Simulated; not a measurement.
The calculation used DFT PBE, scalar-relativistic, plane waves, PAW. All cells share a 420 eV cutoff and Γ-centred k meshes spaced at most about 0.3 Å⁻¹ (about 0.25 or finer for metals, 2π included). No spin polarisation.

All energies are static (0 K, no zero-point motion).

Two relaxed structures of Li7As:

A.

Space group Fm-3m (No. 225). a = 8.194 Å, b = 8.194 Å, c = 8.194 Å, α = 90.00°, β = 90.00°, γ = 90.00°
```tsv
atom	site	symmetry	x	y	z
Li	24d	m.mm	0.0000	0.7500	0.7500
Li	4a	m-3m	0.0000	0.0000	0.0000
As	4b	m-3m	0.5000	0.0000	0.0000
```

B.

Space group Fm-3m (No. 225). a = 10.427 Å, b = 10.427 Å, c = 10.427 Å, α = 90.00°, β = 90.00°, γ = 90.00°
```tsv
atom	site	symmetry	x	y	z
Li	24e	4m.m	0.7313	0.0000	0.0000
Li	4a	m-3m	0.0000	0.0000	0.0000
As	4b	m-3m	0.5000	0.0000	0.0000
```

Task: Which form is favoured at zero pressure, and by what margin per atom?

Result: A is lower, by 239 meV/atom. A has space group Fm-3m (No. 225), 17.2 Å³/atom and no gap on its mesh; B has space group Fm-3m (No. 225), 35.4 Å³/atom and no gap. Counting Li atoms around As (those within 1.25 times the shortest such distance or 1.15 times the sum of covalent radii), A has As 12 and B has As 6. The denser one is the lower, and pressure would at first widen the difference. Both come from invented guesses.

Cells relaxed within their symmetry can be saddle points.
